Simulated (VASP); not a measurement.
# MgS: electron-phonon matrix elements along a path, 4 variants

MgS, Fm-3m (no. 225), 2 atoms in the cell. LDA, electron-phonon matrix elements; PAW potentials S, Mg (LDA set).

| Variation | Matrix elements (ELPH_DECOMPOSE) | Coupling from Gamma to X, over all modes and the final bands (meV) | Coupling from Gamma to L, over all modes and the final bands (meV) | Coupling from Gamma to K, over all modes and the final bands (meV) | Coupling from Gamma to W, over all modes and the final bands (meV) | Final bands summed | Time (s) |
|---|---|---|---|---|---|---|---|
| highest valence state at Gamma | VDPR | 295 | 409 | 328 | 326 | 4 | 1980 |
| lowest conduction state at Gamma | VDPR | 266 | 244 | 281 | 251 | 4 | 1981 |
| highest valence state at Gamma, pseudo matrix elements | VDQ | 248 | 372 | 288 | 288 | 4 | 1979 |
| lowest conduction state at Gamma, pseudo matrix elements | VDQ | 144 | 201 | 201 | 206 | 4 | 1980 |

Limits: Values that sum over different numbers of final bands can't be compared.

## Input of the first row

INCAR.step1:
```
SYSTEM = MgS
PREC = Accurate ; ENCUT = 340
EDIFF = 1E-8 ; LREAL = .FALSE.
LASPH = .TRUE. ; LWAVE = .FALSE.
LCHARG = .FALSE. ; ALGO = Normal
NELM = 100 ; ISMEAR = 0
SIGMA = 0.01 ; EFERMI = MIDGAP
GGA = CA ; IBRION = 2
ISIF = 3 ; NSW = 60
EDIFFG = -0.001
```

INCAR.step2, as INCAR.step1 but for:
```
- IBRION = 2
- ISIF = 3
- NSW = 60
- EDIFFG = -0.001
+ LEPSILON = .TRUE.
```

INCAR.step3:
```
SYSTEM = MgS
PREC = Accurate ; ENCUT = 340
EDIFF = 1E-6 ; LREAL = .FALSE.
LASPH = .TRUE. ; LWAVE = .FALSE.
LCHARG = .FALSE. ; ALGO = Normal
NELM = 100 ; ISMEAR = 0
SIGMA = 0.01 ; EFERMI = MIDGAP
GGA = CA ; IBRION = 6
NFREE = 2 ; POTIM = 0.015
NSW = 1 ; ELPH_POT_GENERATE = .TRUE.
ELPH_POT_LATTICE = 0.0000000000 2.5588052169 2.5588052169 2.5588052169 0.0000000000 2.5588052169 2.5588052169 2.5588052169 0.0000000000 ; PHON_DIELECTRIC = 5.53280 0.00000 0.00000 0.00000 5.53280 0.00000 0.00000 0.00000 5.53280
PHON_BORN_CHARGES = -2.28155 0.00000 0.00000 0.00000 -2.28155 0.00000 0.00000 0.00000 -2.28155 2.28155 0.00000 0.00000 0.00000 2.28155 0.00000 0.00000 0.00000 2.28155 ; KPAR = 2
```

INCAR.step4:
```
SYSTEM = MgS
PREC = Accurate ; ENCUT = 340
EDIFF = 1E-8 ; LREAL = .FALSE.
LASPH = .TRUE. ; LWAVE = .FALSE.
LCHARG = .FALSE. ; ALGO = Normal
NELM = 100 ; ISMEAR = 0
SIGMA = 0.01 ; EFERMI = MIDGAP
GGA = CA ; ELPH_RUN = .TRUE.
ELPH_DRIVER = MELS ; ELPH_DECOMPOSE = VDPR
ELPH_SELFEN_IKPT = 1 ; ELPH_SELFEN_BAND_START = 1
ELPH_SELFEN_BAND_STOP = 4 ; ELPH_NBANDS = 4
ELPH_IGNORE_IMAG_PHONONS = .TRUE.
```

KPOINTS.step1:
```
k-points
0
Gamma
  10 10 10
```

KPOINTS.step2:
```
k-points
0
Gamma
  11 11 11
```

KPOINTS.step3:
```
Automatic mesh
0
Gamma
  2 2 2
  0 0 0
```

KPOINTS.step4:
```
k-points
0
Gamma
  6 6 6
```

KPOINTS_ELPH:
```
path GXWKGLUWLK,UX
11
line-mode
reciprocal
 0.0000000000  0.0000000000  0.0000000000  G
 0.5000000000  0.0000000000  0.5000000000  X

 0.5000000000  0.0000000000  0.5000000000  X
 0.5000000000  0.2500000000  0.7500000000  W

 0.5000000000  0.2500000000  0.7500000000  W
 0.3750000000  0.3750000000  0.7500000000  K

 0.3750000000  0.3750000000  0.7500000000  K
[... 10 lines left out ...]

 0.5000000000  0.2500000000  0.7500000000  W
 0.5000000000  0.5000000000  0.5000000000  L

 0.5000000000  0.5000000000  0.5000000000  L
 0.3750000000  0.3750000000  0.7500000000  K

 0.6250000000  0.2500000000  0.6250000000  U
 0.5000000000  0.0000000000  0.5000000000  X
```

POSCAR.step1:
```
MgS
1.0
    0.0000000000      2.6016500000      2.6016500000
    2.6016500000      0.0000000000      2.6016500000
    2.6016500000      2.6016500000      0.0000000000
S Mg
1 1
Direct
    0.5000000000      0.5000000000      0.5000000000
    0.0000000000      0.0000000000      0.0000000000
```

POSCAR.step2:
```
S  Mg
 1.0000000000000000
     0.0000000000000000    2.5588052168604132    2.5588052168604132
     2.5588052168604132    0.0000000000000000    2.5588052168604132
     2.5588052168604132    2.5588052168604132    0.0000000000000000
 S   Mg
   1   1
Direct
  0.5000000000000001  0.5000000000000001  0.4999999999999999
  0.0000000000000000  0.0000000000000000 -0.0000000000000000
```

POSCAR.step3:
```
S  Mg
 1.0000000000000000
     0.0000000000000000    7.6764156505812391    7.6764156505812391
     7.6764156505812391    0.0000000000000000    7.6764156505812391
     7.6764156505812391    7.6764156505812391    0.0000000000000000
 S   Mg
  27  27
Direct
  0.1666666666666667  0.1666666666666667  0.1666666666666667
  0.1666666666666667  0.1666666666666667  0.4999999999999999
  0.1666666666666667  0.1666666666666667  0.8333333333333333
  0.1666666666666666  0.4999999999999998  0.1666666666666668
  0.1666666666666666  0.4999999999999999  0.5000000000000000
  0.1666666666666669  0.5000000000000001  0.8333333333333330
  0.1666666666666666  0.8333333333333333  0.1666666666666668
  0.1666666666666667  0.8333333333333333  0.4999999999999999
  0.1666666666666669  0.8333333333333336  0.8333333333333330
  0.4999999999999998  0.1666666666666666  0.1666666666666668
  0.4999999999999999  0.1666666666666666  0.5000000000000000
  0.5000000000000001  0.1666666666666669  0.8333333333333330
  0.4999999999999999  0.4999999999999999  0.1666666666666667
  0.4999999999999999  0.4999999999999999  0.4999999999999999
  0.4999999999999999  0.4999999999999999  0.8333333333333333
  0.4999999999999999  0.8333333333333333  0.1666666666666667
  0.5000000000000002  0.8333333333333335  0.4999999999999998
  0.4999999999999999  0.8333333333333333  0.8333333333333333
  0.8333333333333333  0.1666666666666667  0.1666666666666667
  0.8333333333333333  0.1666666666666667  0.4999999999999999
  0.8333333333333336  0.1666666666666669  0.8333333333333330
  0.8333333333333333  0.4999999999999999  0.1666666666666667
  0.8333333333333335  0.5000000000000002  0.4999999999999998
  0.8333333333333333  0.4999999999999999  0.8333333333333333
  0.8333333333333333  0.8333333333333333  0.1666666666666667
  0.8333333333333333  0.8333333333333333  0.4999999999999999
  0.8333333333333333  0.8333333333333333  0.8333333333333333
  0.0000000000000000  0.0000000000000000 -0.0000000000000000
  0.0000000000000000  0.0000000000000000  0.3333333333333333
  0.0000000000000000  0.0000000000000000  0.6666666666666666
  0.0000000000000000  0.3333333333333333 -0.0000000000000000
  0.0000000000000000  0.3333333333333333  0.3333333333333333
  0.0000000000000000  0.3333333333333333  0.6666666666666666
  0.0000000000000000  0.6666666666666666 -0.0000000000000000
  0.0000000000000000  0.6666666666666666  0.3333333333333333
  0.0000000000000000  0.6666666666666666  0.6666666666666666
  0.3333333333333333  0.0000000000000000 -0.0000000000000000
  0.3333333333333333  0.0000000000000000  0.3333333333333333
  0.3333333333333333  0.0000000000000000  0.6666666666666666
  0.3333333333333333  0.3333333333333333 -0.0000000000000000
  0.3333333333333333  0.3333333333333333  0.3333333333333333
  0.3333333333333333  0.3333333333333333  0.6666666666666666
  0.3333333333333333  0.6666666666666666 -0.0000000000000000
  0.3333333333333333  0.6666666666666666  0.3333333333333334
  0.3333333333333333  0.6666666666666666  0.6666666666666666
  0.6666666666666666  0.0000000000000000 -0.0000000000000000
  0.6666666666666666  0.0000000000000000  0.3333333333333333
  0.6666666666666666  0.0000000000000000  0.6666666666666666
  0.6666666666666666  0.3333333333333333 -0.0000000000000000
  0.6666666666666666  0.3333333333333333  0.3333333333333334
  0.6666666666666666  0.3333333333333333  0.6666666666666666
  0.6666666666666666  0.6666666666666666 -0.0000000000000000
  0.6666666666666666  0.6666666666666666  0.3333333333333333
  0.6666666666666666  0.6666666666666666  0.6666666666666666
```

Commands (each step's output is kept before the next begins):
```
cat potpaw_LDA.64/S/POTCAR potpaw_LDA.64/Mg/POTCAR > POTCAR
cp INCAR.step1 INCAR
cp KPOINTS.step1 KPOINTS
cp POSCAR.step1 POSCAR
mpirun -np 4 vasp_std > vasp.out
cp CONTCAR POSCAR
cp INCAR.step2 INCAR
cp KPOINTS.step2 KPOINTS
cp POSCAR.step2 POSCAR
mpirun -np 4 vasp_std > vasp.out
cp INCAR.step3 INCAR
cp KPOINTS.step3 KPOINTS
cp POSCAR.step3 POSCAR
mpirun -np 4 vasp_std > vasp.out
cp CONTCAR_ELPH POSCAR
cp INCAR.step4 INCAR
cp KPOINTS.step4 KPOINTS
mpirun -np 4 vasp_std > vasp.out
```

Changes of the last row against the first:
```
(step 4)
- ELPH_DECOMPOSE = VDPR
- ELPH_SELFEN_BAND_STOP = 4
- ELPH_NBANDS = 4
+ ELPH_DECOMPOSE = VDQ
+ ELPH_SELFEN_BAND_STOP = 8
+ ELPH_NBANDS = 8
```

VASP 6.6.1 took 1980 s on 4 cores (Intel Xeon Platinum 8259CL @ 2.50GHz (Skylake/Cascade Lake)), a shared host.
